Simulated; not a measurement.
Theory: DFT PBE, scalar-relativistic, plane waves, PAW. All cells share a 420 eV cutoff and Γ-centred k meshes spaced about 0.3 Å⁻¹ or finer (0.25 for metals, 2π included). No spin polarisation.

Temperature and zero-point effects are left out.

Two relaxed structures of Al3Si2N3:

A. Space group P3m1 (No. 156), trigonal, a = 3.237 Å, c = 11.121 Å. Al on its first site has 4 N at 1.90–1.95 Å; Al on its second site is surrounded by 3 N at 1.96 Å and 1 Si at 2.50 Å; Al on its third site has 4 N at 1.90–1.96 Å; Si on its first site is surrounded by 3 Si at 2.25 Å and 1 Al at 2.50 Å; N on its first site is surrounded by 1 Si at 1.84 Å and 3 Al at 1.95 Å; 3 more sites not described.

B. Space group Pmm2 (No. 25), orthorhombic, a = 3.111 Å, b = 3.368 Å, c = 9.621 Å. Al on its first site has 2 N at 1.94 Å and 2 Si at 2.47 Å; around Al on its second site lie 4 N at 1.89–1.98 Å; Al on its third site has 4 N at 1.90–1.97 Å; Si on its first site has 2 N at 1.87 Å and 2 Si at 2.25 Å; around N on its first site lie 4 Al at 1.89–1.94 Å; 3 more sites not described.

Question: Which is lower in energy, and by how much?

Answer: A is lower, by 59 meV/atom. A has space group P3m1 (No. 156), 12.6 Å³/atom and no gap on its mesh; B has space group Pmm2 (No. 25), 12.6 Å³/atom and no gap. The shortest distance is 1.84 Å (Si–N) in A and 1.87 Å (Si–N) in B. A holds Si–Si nets (shortest 2.25 Å); B holds Si–Si chains (shortest 2.25 Å). Both come from trial cells of a structure search.

Trial moments fell under 0.15 μB along the way in P3m1 and Pmm2; another start might hold them. With atoms moved at random, A and B came back.

Wall-clock times, where recorded: PBE single point (4 runs, 8 atoms), 6.3 to 11 s each on one thread; PBE cell relaxation (2 runs, 8 atoms), 45 to 65 s each on one thread; PBE phonon run, 6.1 min on 3 threads. They ran on AMD EPYC 9R45 (Zen 5). Launch command of the longest: `dft run input.yaml --threads 3 --pin off --max-ram 7680MiB --backend cpu --events-out ev --progress --plain --runs-dir out`. Each time covers all that its run computed. The hosts were shared with other jobs. The program was a development build.
